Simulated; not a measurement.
# Notes on PbSe

```
Se Pb
1.0
     0.00000    2.92010    2.92010
     2.92010    0.00000    2.92010
     2.92010    2.92010    0.00000
Se Pb
1 1
Cartesian
  2.9201 2.9201 2.9201
  0.0000 0.0000 0.0000
```

Level: PBE, no spin polarisation; 420 eV; 10×10×10 Γ-centred mesh; fermi-dirac occupations (width 0.1 eV); the program, fixed geometry.

Q: What is the formation energy?

A: -0.39 eV an atom against the elements' usual phases (free molecules for gases, crystals otherwise, with no correction for O₂ or N₂), so it is bound against them; other compounds may still compete. Relaxing would lower it.

Q: Which orbitals make up the band edges?

A: Within 0.7 eV of the edges, the states project mainly on Se p (51 %), Pb s (22 %) and Pb p (21 %) below the gap and on Pb p (54 %), Se p (22 %) and Se s (14 %) above it.

Q: Are the atoms at rest?

A: The forces vanish by the symmetry of the sites.

Q: What does the stress say?

A: The pressure is 13.2 GPa (compression positive), so with the atoms held at these fractions the cell would first expand.

Q: What is the band gap?

A: The gap is 0.25 eV, indirect (the least direct gap found is 0.29 eV).

Q: Describe some of the short contacts.

A: Se–Pb at 2.92 Å: least valence density 0.27 e/Å³ and ELF 0.31 there. These are pseudo-fields; inside the PAW spheres they differ from the all-electron ones.

Q: Which element gives electrons and which takes them?

A: Bader charges in e: Pb +0.82, Se -0.82. In the mean Pb gives up most and Se takes most.

Origin: a known structure type with other elements, at an estimated volume, so it need not be a known compound. Caveats: no spin-orbit coupling, which can shift this gap by tenths of an eV; the gap is not wide against the smearing.

Timing: the run behind this (2 atoms in its input) took 13 s of wall time on one thread (processor not recorded). The program was a development build.
